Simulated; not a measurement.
The calculation used DFT PBE, scalar-relativistic, plane waves, PAW. Settings: cutoff 420 eV, Γ-centred meshes spaced at most about 0.3 Å⁻¹, and about 0.25 Å⁻¹ or finer for metals (2π included), Gaussian smearing. No spin polarisation in the final relaxations.

These are static total energies at zero pressure. All come from trial cells, and lower structures may exist.

Problem. Which of these relaxed structures of MgSi3N2 is the lowest in energy?
A.

```xyz
6
Lattice="0.0000 3.1189 6.0645 2.8503 0.0000 6.0645 2.8503 3.1189 0.0000" Properties=species:S:1:pos:R:3 pbc="T T T"
Mg    0.0000    0.0000    0.0000
Si    2.8503    3.1189    3.8140
Si    2.8503    3.1189    8.3151
Si    2.8503    3.1189    6.0645
N     1.4252    3.1189    3.0323
N     1.4252    0.0000    3.0323
```

B.

```xyz
6
Lattice="2.3688 1.3676 4.8954 -2.3688 1.3676 4.8954 0.0000 -2.7352 4.8954" Properties=species:S:1:pos:R:3 pbc="T T T"
Mg    0.0000    0.0000    0.0000
Si   -1.1844    0.6838    2.4477
Si    1.1844    0.6838    2.4477
Si    0.0000   -1.3676    2.4477
N     0.0000    0.0000   10.9312
N     0.0000    0.0000    3.7549
```

C.

```xyz
6
Lattice="5.1880 0.0000 0.0000 -2.5940 4.4929 0.0000 0.0000 0.0000 4.3575" Properties=species:S:1:pos:R:3 pbc="T T T"
Mg    0.0000    0.0000    2.9941
Si    1.2970    2.2465    1.7208
Si    2.5940    0.0000    1.7208
Si   -1.2970    2.2465    1.7208
N     2.5940    1.4976    0.7012
N     0.0000    2.9953    0.7012
```

D.

```xyz
6
Lattice="5.4785 0.0000 0.0000 -2.7393 4.7445 0.0000 0.0000 0.0000 2.8170" Properties=species:S:1:pos:R:3 pbc="T T T"
Mg    0.0000    0.0000    0.0000
Si    2.7393    0.0000    1.4085
Si    1.3696    2.3723    1.4085
Si   -1.3696    2.3723    1.4085
N     0.0000    3.1630    0.0000
N     2.7393    1.5815    0.0000
```

Solution. A. It has space group Fmmm (No. 69); the next, C, with space group P6mm (No. 183), lies 149 meV/atom higher. The shortest distance is 1.63 Å (Si–N) in the lowest and 1.81 Å (Si–N) in the next. The lowest holds Si–Si units of three or more atoms (shortest 2.25 Å); in the next the shortest Si–Si distance is 2.59 Å, near bonding range too. Even the lowest lies +0.18 eV/atom against the elements.

The k mesh leaves some 4 meV/atom of noise in the energy of each metallic cell. No dispersion correction is applied, so the spacing and binding between layers, chains or molecules are poorly described (P6mm), and this can change margins and order among such cells. Cells relaxed within their symmetry can be saddle points. Some types were kept out of the candidates beforehand, so the set may lack a known form.

Time and hardware: 4 of the runs behind this (PBE cell relaxation; inputs of 6 atoms) took 2 to 6.3 min of wall time each, on one thread of AMD EPYC (Zen 3). Launch command: `dft run input.yaml --threads 1 --pin off --max-ram 2560MiB --backend cpu --events-out ev --progress --plain --runs-dir out`. The hosts were shared, so the times are rough. The program was a development build.
